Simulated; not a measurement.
**ScZn, a known structure type with other elements, at an estimated volume**

```xyz
4
Lattice="6.5375 0.0006 -0.0113 0.0003 3.2681 -0.0094 -0.0057 -0.0094 3.2719" Properties=species:S:1:pos:R:3 pbc="T T T"
Zn    1.6420    1.5634    1.6610
Zn    4.8682    1.5874    1.5945
Sc    0.0059    3.1669    0.0820
Sc    3.2519    3.2222   -0.0147
```

The numbers come from plane-wave PAW DFT: r2SCAN, no spin polarisation, 500 eV, 3×6×6 (shifted by 0.5, 0, 0.5 steps) k points, fermi-dirac occupations (width 0.1 eV). Nothing was relaxed.

Question: What does the stress say?

Answer: The pressure is 5.3 GPa (compression positive), so with the atoms held at these fractions the cell would first expand. The principal stresses 4.6, 5.3, 6.0 GPa differ, so its shape would change too.

Question: Which element gives electrons and which takes them?

Answer: Bader charges in e: Sc +1.43, Zn -1.43. In the mean Sc gives up most and Zn takes most.

Question: Describe some of the short contacts.

Answer: Zn–Sc at 2.76 Å: least valence density 0.19 e/Å³ and ELF 0.18 there. Zn–Zn at 3.23 Å: least valence density 0.18 e/Å³ and ELF 0.55 there. Sc–Sc at 3.25 Å: least valence density 0.11 e/Å³ and ELF 0.15 there. Both are smooth PAW fields, read partly inside the augmentation spheres.

Question: What happens at the Fermi level?

Answer: It is a metal, with about 3.2 states/eV a cell as the mean within 0.25 eV of the Fermi level, mostly Sc d (77 %).

Origin: a known structure type with other elements, at an estimated volume, so it need not be a known compound. Caveats: the k mesh is coarse if the cell is a metal.

Cost: the run behind this (4 atoms in its input) took 36 s on one thread (processor not recorded). The program was a development build.
